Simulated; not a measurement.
YSb: the change of pressure and energy above given cell with volume ratio

Plane-wave density functional theory, PAW datasets, Gaussian smearing 0.05 eV: equation of state, the given cell scaled in volume with shape and atoms relaxed at each volume. The results are calculated, by an electronic-structure code.

The cell before it is scaled or strained (space group P6_3/mmc, No. 194):
```
YSb
1.0
      5.2158     0.0000     0.0000
     -2.6079     4.5170     0.0000
      0.0000     0.0000     6.0415
Y Sb
2 2
Direct
  0.33330 0.66670 0.25000
  0.66670 0.33330 0.75000
  0.33330 0.66670 0.75000
  0.66670 0.33330 0.25000
```

Settings of every row: paw set soft_2; functional PBEsol; spin treatment none; moment partition spheres; spin axis none; wave cutoff 420 eV; k mesh 8x8x6; symmetry use detected.

Atom hubbard u: 0 on all atoms.

Limits: no dispersion term, layers or molecules are underbound; the cell comes from a prototype or a list of computed structures and needn't be the stable phase.

```csv
row,volume ratio,V (Å³/atom),pressure (GPa),energy above given cell (meV per atom)
1,0.96,34.16,2.153,9.2
2,0.98,34.872,1.018,2.2
3,1,35.583,-0.003,0
4,1.02,36.295,-0.925,2.13
5,1.04,37.007,?,?
```

Question: what pressure and energy above given cell should row 5 give?

Worked fit of pressure. Take u = (V_r/V)^(2/3) − 1 with V_r = 35.227 Å³ an atom, which is twice the finite (Eulerian) strain; such expansions in the strain, on which the Birch-Murnaghan equation of state is built, carry the rest volume and the bulk modulus. The shown rows have u = 0.02072, 0.00678, -0.00668, -0.01971. Least squares give pressure = 0.4947 + 75.922 × u + 197.95 × u² GPa; a straight line predicts inner rows, each left out in turn, worse (root mean square 0.051 against 0.0013 GPa). The rows lie off it by 0.000, -0.001, 0.001, 0.000. The pressure vanishes at u = -0.0066, or V = 35.58 Å³ an atom, and there the bulk modulus with shape and atoms relaxed is B = −V dP/dV = (2/3)(1 + u) dP/du = 48.5 GPa. The withheld row has u = -0.03233, so the fit gives 0.4947 + 75.922 × (-0.03233) + 197.95 × (-0.03233)² = -1.753 GPa.

The calculation gave -1.761 GPa. The fit lies 0.008 GPa (0.2 % of the column's range) above it; its largest miss of a shown row is 0.001 GPa. This row lies beyond the range of the fit.

Worked fit of energy above given cell. Take u = (V_r/V)^(2/3) − 1 with V_r = 35.227 Å³ an atom, which is twice the finite (Eulerian) strain; such expansions in the strain, on which the Birch-Murnaghan equation of state is built, carry the rest volume and the bulk modulus. The shown rows have u = 0.02072, 0.00678, -0.00668, -0.01971. Least squares give energy above given cell = 0.532 + 162.38 × u + 12351.7 × u² meV per atom; a straight line predicts inner rows, each left out in turn, worse (root mean square 3.2 against 0.0025 meV per atom). All shown rows lie on it to the printed digit. Its lowest point lies at u = -0.0066, or V = 35.58 Å³ an atom, and the curvature there gives the bulk modulus with shape and atoms relaxed, B = (4/9)(1 + u)² E″(u)/V = 48.8 GPa. The withheld row has u = -0.03233, so the fit gives 0.532 + 162.38 × (-0.03233) + 12351.7 × (-0.03233)² = 8.19 meV per atom.

The calculation gave 8.16 meV per atom. The fit lies 0.03 meV per atom (0.33 % of the column's range) above it; its largest miss of a shown row is 0.00 meV per atom. This row lies beyond the range of the fit.

Wall time of the runs with 4 atoms in the input, where recorded: PBEsol fixed-volume relaxation (4 runs), 14 to 17 s each; PBEsol single point, 24 s. They ran on 4 threads (processor not recorded). The times give a sense of scale, and aren't a controlled comparison. The program was a development build.
